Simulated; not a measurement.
Theory: DFT PBE, scalar-relativistic, plane waves, PAW. All cells share a 420 eV cutoff and Γ-centred k meshes spaced at most about 0.3 Å⁻¹ (about 0.25 or finer for metals, 2π included). Spin is collinear in cells that carry moments; the others ran without spin or lost their moments.

Each guess is relaxed in cell and atoms at zero pressure, on a coarse mesh first where it starts far from rest and then on a converged one. The steps can't lower the symmetry of the start, but it can rise. Energies are static (0 K, no zero-point motion).

Two unrelaxed guesses for Cu5Mo:

A.

```yaml
crystal:
  lattice:
    - [0.00000, 3.68554, 3.68554]
    - [3.68554, 0.00000, 3.68554]
    - [3.68554, 3.68554, 0.00000]
  atoms:
    - { symbol: Cu, position: [0.00000, 0.00000, 0.00000] }
    - { symbol: Cu, position: [0.14840, 0.14840, 0.14840] }
    - { symbol: Cu, position: [0.14840, 0.14840, 0.55481] }
    - { symbol: Cu, position: [0.14840, 0.55481, 0.14840] }
    - { symbol: Cu, position: [0.55481, 0.14840, 0.14840] }
    - { symbol: Mo, position: [0.50000, 0.50000, 0.50000] }
```

B.

```yaml
crystal:
  lattice:
    - [4.27414, 0.00000, 0.00000]
    - [-2.13707, 3.70151, 0.00000]
    - [0.00000, 0.00000, 6.23393]
  atoms:
    - { symbol: Cu, position: [0.33333, 0.66667, 0.28832] }
    - { symbol: Cu, position: [0.33333, 0.66667, 0.71168] }
    - { symbol: Cu, position: [0.66667, 0.33333, 0.71168] }
    - { symbol: Cu, position: [0.66667, 0.33333, 0.28832] }
    - { symbol: Cu, position: [0.00000, 0.00000, 0.00000] }
    - { symbol: Mo, position: [0.00000, 0.00000, 0.50000] }
```

Question: Which guess leads to the lower structure, and by how much?

Answer: B ends lower, by 1.26 eV/atom. A: F-43m at 16.7 Å³/atom → F-43m at 24.0 Å³/atom; B: P6/mmm at 16.4 Å³/atom → P6/mmm at 12.8 Å³/atom. Counting all near atoms (those within 1.25 times the shortest distance at each site; a plus sign parts nearer from farther groups; a slash parts the counts of unlike sites), the end of A has Cu 4, Mo 12+6 and the end of B has Cu 11/14, Mo 14. End of A. Conventional cell: a = 8.321 Å. Cu on a site of symmetry -43m is surrounded by 4 Cu at 2.18 Å; around Cu on a site of symmetry 3m lie 1 Cu at 2.18 Å, 3 Cu at 2.33 Å and 3 Mo at 3.40 Å; Mo is surrounded by 12 Cu at 3.40 Å. End of B. Conventional cell: a = 4.170 Å, c = 5.102 Å. Cu on a site of symmetry 3m has 8 Cu at 2.41–2.72 Å and 3 Mo at 2.73 Å; Cu on a site of symmetry 6/mmm has 2 Mo at 2.55 Å and 12 Cu at 2.72 Å; Mo has 2 Cu at 2.55 Å and 12 Cu at 2.73 Å.

Ends held by symmetry can be saddle points. Neither end is the lowest form computed: that has Cu and Mo ordered on fcc sites, space group P4/nmm (No. 129) and lies 216 meV/atom below the better end. Even the lowest of the cells shown lies +0.28 eV/atom against the elements. Another magnetic order may lie lower. Some candidate types were left out of the draw beforehand, so a known form may be missing.
